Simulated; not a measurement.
# All-electron card of TiH2

```
CELL_PARAMETERS angstrom
0.00000 2.21191 2.21191
2.21191 0.00000 2.21191
2.21191 2.21191 0.00000
ATOMIC_POSITIONS crystal
Ti 0.00000 0.00000 0.00000
H 0.25000 0.25000 0.25000
H 0.75000 0.75000 0.75000
```

Atom numbers follow the list: Ti1, H2, H3.

The structure comes from a relaxation in the same program, started in the fluorite type, and has space group Fm-3m. Whether it is a known phase or the ground state wasn't checked.

Methods: DFT, PBE, all-electron LAPW, scalar-relativistic; DFT, PBE, PAW with the program's default frozen-core files, scalar-relativistic.

For LAPW: a Γ-centred 12×12×12 k mesh, Fermi–Dirac smearing of 0.08 eV, basis error target 1 meV/atom, no spin polarisation. PAW takes a cutoff of 420 eV at this cell. The runs share mesh, smearing and spin set-up. Values come from LAPW unless marked.

```yaml
Bader_charges_from_the_PAW_run: Ti1 +1.40, H2 -0.70 e
Pressure_at_this_cell: -0.03 GPa
Volume_per_atom: 7.21 Å³
```

**Question.** Give the computed value. Density of states at the Fermi level (0.2 eV bin).

**Answer.** 1.99 states/eV per cell.

**Question.** Band gap: what does the calculation give?

**Answer.** None at this level of theory (metallic, semimetallic, or a small gap that the functional closes).

**Question.** Give the computed value. Löwdin charges (with 0.08 e of the cell spilling out of the atomic basis, so their sizes and signs hang on that basis).

**Answer.** Ti1 0.54, H2 -0.23 e.

Of two timed runs behind this (inputs of 3 atoms), the shorter took 11 s of wall time and the longer 17 s, on one thread of Arm Neoverse V1. Launch command: `dft run input.yaml --threads 1 --pin off --max-ram 3072MiB --backend cpu --events-out ev --progress --plain --runs-dir out`. The hosts were shared, and the program was a development build.
